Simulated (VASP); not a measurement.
Set up this calculation in VASP 6.6.1, as the native input.

```yaml
Task: relaxation of cell and atoms
Functional: PBE
Dispersion: D3(BJ)
Potentials_or_basis: VASP PAW PBE potentials, release 64 (Ge_d, Se)
Cutoff: 600 eV
k_mesh: 9 × 9 × 8
Occupations: gaussian, width 0.03 eV
Spin: no spin polarisation
Further_INCAR_settings: ALGO = Normal; EDIFF = 1e-07; IBRION = 2; EDIFFG = -0.005; NSW = 90; ISIF = 3
```

The structure of GeSe lies in POSCAR:

```
GeSe                                    
1.0
    1.9855350232      1.1463491792      3.5279405551
   -1.9855350232      1.1463491792      3.5279405551
    0.0000000000     -2.2926983583      3.5279405551
  Ge              Se            
     1     1
Direct
     0.0086951714624625    0.0086951714624625    0.0086951714624625
     0.4703048285375438    0.4703048285375438    0.4703048285375438
```

The cell was built by a generator and needn't be a form met in nature.

The input as run:

INCAR

```
PREC = Accurate
ENCUT = 600
EDIFF = 1E-7
ISMEAR = 0
SIGMA = 0.03
LREAL = F
LASPH = T
NELM = 80
ALGO = Normal
ISIF = 3
LWAVE = F
LCHARG = F
GGA = PE
IVDW = 12
IBRION = 2
NSW = 90
EDIFFG = -0.005
```

KPOINTS

```
regular mesh
0
Gamma
  9 9 8
```

Potentials or basis: VASP PAW PBE potentials, release 64 (Ge_d, Se).

Run with:

```console
$ cat potpaw_PBE.64/Ge_d/POTCAR potpaw_PBE.64/Se/POTCAR > POTCAR
$ mpirun -np 1 vasp_std > vasp.out
```

Results of the run:

```json
{
 "Relaxed volume": "24.08 Å³/atom",
 "Relaxed cell": "a = 4.207 Å, b = 4.207 Å, c = 4.207 Å, α = 56.31°, β = 56.31°, γ = 56.31°",
 "Space group after relaxing (to 0.05 Å)": "R3m (No. 160)",
 "Energy gained by relaxing": "0.0 meV/atom",
 "Ionic steps": "4",
 "Pressure after relaxing": "0.0 GPa",
 "Largest force after relaxing": "0.003 eV/Å",
 "Dispersion energy per atom": "-0.345 eV"
}
```

It took 2.2 min on 1 thread of Intel(R) Xeon(R) 6975P-C (Granite Rapids) (shared host), peak memory 0.34 GiB.
